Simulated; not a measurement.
Computed with DFT PBE, scalar-relativistic, plane waves, PAW. Settings: cutoff 420 eV, Γ-centred meshes spaced at most about 0.3 Å⁻¹, and about 0.25 Å⁻¹ or finer for metals (2π included), Gaussian smearing. Spin is collinear in cells that carry moments; the others ran without spin or lost their moments.

These are static total energies at zero pressure.

Two forms of V2SiN2 were relaxed alike.

A. (no moments)

```cif
data_structure
_symmetry_space_group_name_H-M 'Cmmm'
_symmetry_Int_Tables_number 65
_cell_length_a 3.8950
_cell_length_b 11.1462
_cell_length_c 2.8134
_cell_angle_alpha 90.000
_cell_angle_beta 90.000
_cell_angle_gamma 90.000
_cell_volume 122.14
loop_
_atom_site_label
_atom_site_type_symbol
_atom_site_symmetry_multiplicity
_atom_site_Wyckoff_symbol
_atom_site_fract_x
_atom_site_fract_y
_atom_site_fract_z
_atom_site_occupancy
V1 V 4 i 0.00000 0.32961 0.00000 1
Si1 Si 2 a 0.00000 0.00000 0.00000 1
N1 N 4 i 0.00000 0.16409 0.00000 1
```

B. (parallel moments up to 0.3 μB)

```cif
data_structure
_symmetry_space_group_name_H-M 'P4/mmm'
_symmetry_Int_Tables_number 123
_cell_length_a 3.9617
_cell_length_b 3.9617
_cell_length_c 3.8547
_cell_angle_alpha 90.000
_cell_angle_beta 90.000
_cell_angle_gamma 90.000
_cell_volume 60.50
loop_
_atom_site_label
_atom_site_type_symbol
_atom_site_symmetry_multiplicity
_atom_site_Wyckoff_symbol
_atom_site_fract_x
_atom_site_fract_y
_atom_site_fract_z
_atom_site_occupancy
V1 V 2 e 0.00000 0.50000 0.50000 1
Si1 Si 1 a 0.00000 0.00000 0.00000 1
N1 N 1 d 0.50000 0.50000 0.50000 1
N2 N 1 b 0.00000 0.00000 0.50000 1
```

Task: Which form is favoured at zero pressure, and by what margin per atom?

Result: B is lower, by 111 meV/atom. A has space group Cmmm (No. 65), 12.2 Å³/atom and no gap on its mesh; B has space group P4/mmm (No. 123), 12.1 Å³/atom and no gap. Counting N atoms around Si and V (those within 1.25 times the shortest such distance or 1.15 times the sum of covalent radii), A has V 3, Si 2 and B has V 4, Si 2. Their magnetic states differ too, which can make part of the margin. Both come from invented guesses. The lowest form computed isn't among them: it has space group C2 (No. 5), 11.0 Å³/atom and lies 215 meV/atom below the best shown.

The magnetic state reached may not be the lowest. Cells relaxed within their symmetry can be saddle points. Some candidate types were left out of the draw beforehand, so a known form may be missing.
